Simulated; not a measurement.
**Two states of EuSiGeH**

```
Si H Ge Eu
1.0
     2.12942    3.68826    0.00000
    -2.12942    3.68826    0.00000
     0.00000    0.00000    9.84862
Si H Ge Eu
2 2 2 2
Direct
  0.66670 0.66660 0.28260
  0.66670 0.66660 0.78260
  0.66670 0.66660 0.46465
  0.66670 0.66660 0.96465
  0.33330 0.33340 0.21215
  0.33330 0.33340 0.71215
  0.00000 0.00000 0.00000
  0.00000 0.00000 0.50000
```

Single point with r2SCAN. Cutoff 500 eV, PAW datasets, 5×5×2 (shifted by 0, 0, 0.5 steps) k mesh, fermi-dirac filling (width 0.1 eV).

State A: Eu7 up, Eu8 up (collinear spin). State B: Eu7 up, Eu8 down (collinear spin).

Q: Compare the two self-consistent states.

A: State B is lower by 2.7 meV an atom at zero smearing. So small a gap isn't resolved on this mesh where a state is a metal.

| state | free energy (meV/atom) | largest moment in a small sphere (μB) | net moment (μB/cell) | gap on mesh (eV) | pressure (GPa) | largest force (eV/Å) |
| --- | --- | --- | --- | --- | --- | --- |
| A | 2.4 | 6.68 | 14.16 | metal | -4.6 | 0.95 |
| B | 0.0 | 6.68 | 0.00 | metal | -4.6 | 0.96 |

Origin: a known structure type with other elements, at an estimated volume, so it need not be a known compound. Caveats: the k mesh is coarse if the cell is a metal; f shells without a U or exact exchange are poorly placed.

Of two timed runs behind this (inputs of 8 atoms), the shorter took 3.3 min of wall time and the longer 4.7 min, on one thread (processor not recorded). The program was a development build.
